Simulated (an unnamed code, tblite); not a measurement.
## A script for Ca2TeSe (GFN2-xTB)

These are simulated results from tblite 0.8.0, not measurements. The cell was built from a prototype and was relaxed with r2SCAN in plane waves (unnamed code). It may be hypothetical. All runs are without spin polarisation.

Space group R-3m (No. 166), trigonal; conventional cell a = 4.349 Å, c = 21.387 Å, 29.20 Å³ an atom. Se has 6 Ca at 3.01 Å; Te has 6 Ca at 3.15 Å; Ca has 3 Se at 3.01 Å and 3 Te at 3.15 Å.

tblite solves periodic systems at the zone centre alone, so the script builds a cluster of 3×3×1 conventional cells (108 atoms), which folds in a coarse mesh of k points.

run.py reads:

```python
import json
from ase import Atoms
from ase.build import make_supercell
from ase.units import Bohr, GPa, Hartree
from tblite.interface import Calculator

atoms = Atoms(['Se', 'Te', 'Ca', 'Ca'],
              cell=[[2.174604, 1.255508, 7.128995], [-2.174604, 1.255508, 7.128995], [0.0, -2.511016, 7.128995]],
              scaled_positions=[[1.0, 0.0, 0.0], [0.5, 0.5, 0.5], [0.255383, 0.255383, 0.255383], [0.744617, 0.744617, 0.744617]],
              pbc=True)
cluster = make_supercell(atoms, [[3, -3, 0], [0, 3, -3], [1, 1, 1]])
calc = Calculator('GFN2-xTB', cluster.numbers, cluster.positions / Bohr, lattice=cluster.cell[:] / Bohr, periodic=cluster.pbc)
calc.set('temperature', 0.02 / Hartree)
calc.set('max-iter', 150)
res = calc.singlepoint()
levels = res.get('orbital-energies') * Hartree
nv = round(res.get('orbital-occupations').sum() / 2)
cells = len(cluster) // len(atoms)
out = {'energy_per_cell': res.get('energy') * Hartree / cells, 'homo': levels[nv - 1], 'lumo': levels[nv],
       'stress': (-res.get('virial') * Hartree / cluster.get_volume() / GPa).tolist(), 'charges': res.get('charges')[:len(atoms)].tolist(), 'electrons': 2 * nv / cells}
json.dump(out, open('results.json', 'w'))
for key, value in out.items():
    print(key, value)
```

Command: `python run.py`.

What it printed:

```
------------------------------------------------------------
  cycle        total energy    energy error   density error
------------------------------------------------------------
      1     -172.8072867653  -1.7316052E+02   5.5488012E-01
      2     -79.74359924158   9.3063688E+01   6.4575384E-01
      3     -167.9320614011  -8.8188462E+01   4.8456996E-01
      4     -186.9830582749  -1.9050997E+01   2.9319060E-01
      5     -194.8479117063  -7.8648534E+00   2.2498535E-01
      6     -194.9452421455  -9.7330439E-02   2.2344503E-01
      7     -194.8059442288   1.3929792E-01   2.1554947E-01
      8     -198.4322447454  -3.6263005E+00   1.4337916E-01
      9     -200.2484998845  -1.8162551E+00   6.8901754E-02
     10     -200.0487742284   1.9972566E-01   7.7631792E-02
     11     -200.2088520829  -1.6007785E-01   6.1996604E-02
     12     -200.6665145206  -4.5766244E-01   1.1569613E-02
     13     -200.5941627000   7.2351821E-02   2.7406956E-02
     14     -200.6407329279  -4.6570228E-02   1.6088919E-02
     15     -200.6649805243  -2.4247596E-02   8.9909620E-03
     16     -200.6703098681  -5.3293438E-03   4.0883789E-03
     17     -200.6703033686   6.4995077E-06   3.9618409E-03
     18     -200.6701719474   1.3142118E-04   4.5317078E-03
     19     -200.6706528872  -4.8093977E-04   3.9512873E-03
     20     -200.6704220982   2.3078897E-04   4.0958560E-03
     21     -200.6704097364   1.2361847E-05   3.1284365E-03
     22     -200.6706127615  -2.0302519E-04   1.8115053E-03
     23     -200.6707019054  -8.9143814E-05   1.1620000E-03
     24     -200.6707133855  -1.1480179E-05   1.1101401E-03
     25     -200.6706985393   1.4846291E-05   1.1767546E-03
     26     -200.6707141796  -1.5640343E-05   1.0631959E-03
     27     -200.6707764106  -6.2230956E-05   3.3181416E-04
     28     -200.6707735261   2.8844895E-06   3.2943618E-04
     29     -200.6707789431  -5.4170035E-06   1.2576248E-04
     30     -200.6707791111  -1.6806860E-07   1.1686904E-04
     31     -200.6707790066   1.0457254E-07   1.2139192E-04
     32     -200.6707794392  -4.3261210E-07   9.8573154E-05
     33     -200.6707796434  -2.0424659E-07   7.7151398E-05
     34     -200.6707796409   2.5020483E-09   7.7637773E-05
     35     -200.6707797464  -1.0552480E-07   6.3092838E-05
     36     -200.6707795951   1.5137090E-07   4.0359322E-05
     37     -200.6707795681   2.6976153E-08   4.1279729E-05
     38     -200.6707794053   1.6274899E-07   5.4360095E-05
     39     -200.6707795732  -1.6786052E-07   3.8147967E-05
     40     -200.6707797239  -1.5074235E-07   1.9877918E-05
------------------------------------------------------------

energy_per_cell -202.24185373626418
homo -9.672975594304875
lumo -8.10669728224646
stress [[2.510666464984044, -7.335259609894643e-05, -4.490436602534009e-06], [-7.335259609896844e-05, 2.5105823234698135, -7.4310512784193274e-06], [-4.490436602685846e-06, -7.4310512785343655e-06, -0.6838392875319426]]
charges [-1.1071317789705328, -0.17822691412794503, 0.6426835197908628, 0.6426702805393704]
electrons 16.0
```

The cycle table is in hartree for the whole cluster, and the lines after it are in eV (the energy for one cell). The printed stress is in GPa and positive in compression, and the pressure is its mean diagonal.

GFN2-xTB gives a gap of 1.57 eV. On the same cell, plane-wave PBE (unnamed code, 8×8×8 k points and the special points) gives a gap of 1.55 eV and r2SCAN a gap of 1.96 eV; on shared hosts these took about 29 and 73 core-seconds on the 4-atom cell. Spin-orbit coupling, left out in all these runs, can cut or reorder the gap by tenths of an eV, up to about 1 eV with Pb or Bi. xTB was fitted to molecules, so gaps, charges and pressures of solids can be far off, and the gap also depends on the size of the cluster.

The pressure on this cell is 1.4 GPa (positive in compression).

xTB was fitted mostly to molecules, and a small cluster samples few k points, so gaps, pressures and kinks along a curve can be far from a solid's.

No spin-orbit coupling is included; it can move band edges with weight on the heavy atoms by tenths of an eV.
